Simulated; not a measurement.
Method: DFT PBE, scalar-relativistic, plane waves, PAW. Settings: cutoff 420 eV, Γ-centred meshes spaced at most about 0.3 Å⁻¹, and about 0.25 Å⁻¹ or finer for metals (2π included), Gaussian smearing. Spin is collinear.

Temperature and zero-point effects are left out.

Compare these two cells of RuBr₅, each relaxed at this level.

A. (parallel moments up to 0.5 μB) Space group P-62m (No. 189), hexagonal, a = 7.175 Å, c = 8.560 Å. Ru has 5 Br at 2.35–2.45 Å; around Br on a site of symmetry 3m lies 1 Ru at 2.45 Å; around Br on a site of symmetry m2m lies 1 Ru at 2.35 Å.

B. (parallel moments up to 1.6 μB) Space group I4/m (No. 87), tetragonal, a = 8.918 Å, c = 5.256 Å. Ru is surrounded by 4 Br at 2.44 Å and 2 Br at 2.63 Å; around Br on a site of symmetry 4/m lie 2 Ru at 2.63 Å; around Br on a site of symmetry m lies 1 Ru at 2.44 Å.

Problem. Which form is favoured at zero pressure, and by what margin per atom?

Solution. A is lower, by 8 meV/atom. A has space group P-62m (No. 189), 63.6 Å³/atom and no gap on its mesh; B has space group I4/m (No. 87), 34.8 Å³/atom and no gap. Counting Br atoms around Ru (those within 1.25 times the shortest such distance or 1.15 times the sum of covalent radii, 1.27 where that leaves under three), A has Ru 5 and B has Ru 6. Both come from invented guesses.

The k mesh leaves some 4 meV/atom of noise in the energy of each metallic cell. No dispersion correction is applied, so the spacing and binding between layers, chains or molecules are poorly described (P-62m, I4/m), and this can change margins and order among such cells. Another magnetic order may lie lower. Cells relaxed within their symmetry can be saddle points.
